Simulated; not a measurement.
A simulated pattern of a form of HfGa2. Kinematic powder pattern with Cu Kα radiation (1.5418 Å), neutral-atom form factors and the Lorentz–polarisation factor, no thermal motion; peaks from 8° to 90° over 1 % of the strongest.

```tsv
2θ (°)	d (Å)	I (%)
20.70	4.291	12
34.12	2.628	62
40.24	2.241	100
42.12	2.146	16
53.76	1.705	3.0
61.08	1.517	24
65.23	1.430	32
71.86	1.314	24
75.71	1.256	2.4
82.00	1.175	10
85.72	1.133	11
86.95	1.120	5.6
```

The cell is a computed one, relaxed with DFT PBE, scalar-relativistic, plane waves, PAW, from a structure search; it needn't be the ground state.

**Question.** Which cell and structure give it?

**Answer.** Space group Fd-3m (No. 227), cubic, a = 7.432 Å. Hf has 12 Ga at 3.08 Å and 4 Hf at 3.22 Å; Ga has 6 Ga at 2.63 Å and 6 Hf at 3.08 Å.

```cif
data_structure
_symmetry_space_group_name_H-M 'Fd-3m:1'
_symmetry_Int_Tables_number 227
_cell_length_a 7.4321
_cell_length_b 7.4321
_cell_length_c 7.4321
_cell_angle_alpha 90.000
_cell_angle_beta 90.000
_cell_angle_gamma 90.000
_cell_volume 410.52
loop_
_atom_site_label
_atom_site_type_symbol
_atom_site_symmetry_multiplicity
_atom_site_Wyckoff_symbol
_atom_site_fract_x
_atom_site_fract_y
_atom_site_fract_z
_atom_site_occupancy
Hf1 Hf 8 b 0.00000 0.00000 0.50000 1
Ga1 Ga 16 c 0.12500 0.12500 0.12500 1
```

This is the computed cell; others can give like lines.

Timing: one of the runs behind this, the PBE cell relaxation (6 atoms in its input), took 42 s on one thread of Arm Neoverse V2, with a peak memory of 0.47 GiB. Command: `dft run input.yaml --threads 1 --pin off --max-ram 2560MiB --backend cpu --events-out ev --progress --plain --runs-dir out`. The host was shared, and the program was a development build.
